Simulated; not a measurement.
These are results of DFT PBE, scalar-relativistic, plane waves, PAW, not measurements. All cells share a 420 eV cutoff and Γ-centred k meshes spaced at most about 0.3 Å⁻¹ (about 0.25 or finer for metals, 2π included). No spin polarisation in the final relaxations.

All energies are static (0 K, no zero-point motion).

Two forms of Si3Ni were relaxed alike.

A. Space group Pm-3n (No. 223), cubic, a = 4.731 Å. Si is surrounded by 2 Si at 2.37 Å, 4 Ni at 2.64 Å and 8 Si at 2.90 Å; Ni is surrounded by 12 Si at 2.64 Å.

B. Space group Fm-3m (No. 225), cubic, a = 5.974 Å. Around Si on a site of symmetry -43m lie 4 Ni at 2.59 Å, 4 Si at 2.59 Å and 6 Si at 2.99 Å; Si on a site of symmetry m-3m is surrounded by 8 Si at 2.59 Å and 6 Ni at 2.99 Å; Ni has 8 Si at 2.59 Å and 6 Si at 2.99 Å.

Question: Which form is favoured at zero pressure, and by what margin per atom?

Answer: A is lower, by 18 meV/atom. A has the A15 type, space group Pm-3n (No. 223), 13.2 Å³/atom and no gap on its mesh; B has the BiF3 (D0_3) type, space group Fm-3m (No. 225), 13.3 Å³/atom and no gap. Counting Si atoms around Ni (those within 1.25 times the shortest such distance or 1.15 times the sum of covalent radii, 1.27 where that leaves under three; a plus sign parts nearer from farther groups), A has Ni 12 and B has Ni 8+6. A holds Si–Si chains (shortest 2.37 Å); in B the shortest Si–Si distance is 2.59 Å, near bonding range too. Even the lower one lies +0.27 eV/atom against the reference forms of the elements (uncorrected), so neither is stable at this level. Both come from invented guesses. A third cell relaxed alike, in Pm-3m, lies 30 meV/atom below the lower of the two.

Trial moments died out on the coarse mesh in Pm-3n and Fm-3m; another magnetic start might hold. Cells relaxed within their symmetry can be saddle points.

The preference for the A15 form probably comes from its silicon chains. Their 2.37 Å contacts are close to the bond length in diamond-type silicon, so some directional covalent bonding survives, whereas the 2.59 Å Si–Si contacts in the BiF3-type form are clearly stretched. That form has slightly shorter Ni–Si contacts in return, which may be why the gap is only 18 meV/atom. The nearly equal volumes suggest that packing density is not decisive.

Both forms lie above the elements even though nickel and silicon usually bind exothermically through Ni 3d–Si 3p hybridisation. At this composition, most of the silicon must give up its tetrahedral network for crowded, metallic surroundings, and the few nickel atoms apparently cannot repay that cost. This fits the known phase diagram, where the disilicide is the most silicon-rich equilibrium compound. Since a mixture of disilicide and silicon is the natural competitor, the energy relative to the elements probably understates the driving force for decomposition. The A15 form is thus favoured only within this pair, as the Pm-3m cell is lower still.

Wall times with 4 to 8 atoms in the input, where recorded: PBE single point (2 runs), 7.5 to 14 s each; PBE cell relaxation (3 runs), 44 to 67 s each. They ran on one thread of Intel Xeon at 2.5 GHz (Skylake/Cascade Lake). Launch command: `dft run input.yaml --threads 1 --pin off --max-ram 2560MiB --backend cpu --events-out ev --progress --plain --runs-dir out`. Each time covers all that its run computed. The hosts were shared, so the times are rough. The program was a development build.
